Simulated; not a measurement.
A crystal relaxed with r2SCAN has space group R-3m:H (No. 166) and a = 3.939 Å, c = 19.296 Å.

```csv
atom,site,x,y,z
S,3a,0.0000,0.0000,0.0000
Xx,3b,0.6667,0.3333,0.8333
Cd,6c,0.3333,0.6667,0.9197
```

The r2SCAN gap is indirect, 0.24 eV (Γ to F), below the direct gap of 0.36 eV at F. With PBE the bands overlap by 0.12 eV (counted from 1, band 31 peaks at Γ and band 32 bottoms out at S₂–F (0.90 of the way from S₂)): no gap. Meshes: r2SCAN 8×8×8, PBE 8×8×8.

Problem. Which element is Xx?
A. O
B. Se
C. Te

Solution. B. Xx is Se: an ordered 4-atom cell of Cd2SeS on the rocksalt lattice (R-3m). S is surrounded by 6 Cd at 2.75 Å; Se is surrounded by 6 Cd at 2.82 Å; Cd is surrounded by 3 S at 2.75 Å and 3 Se at 2.82 Å.

No spin polarisation. The prototype was imposed, so other structures may be more stable.

Spin-orbit coupling is left out.

Where bands overlap the cell is a metal at that level, and these k meshes limit energies, forces and stress. Overlaps of a few tenths of an eV in semilocal functionals can be an artefact that a hybrid or GW lifts.

Wall-clock times with 4 atoms in the input: PBE band structure, 21 s; r2SCAN single point, 32 s; PBE relaxation, 84 s; r2SCAN relaxation, 2.2 min. They ran on 2 threads (processor not recorded). This isn't a like-for-like benchmark. The program was a development build.
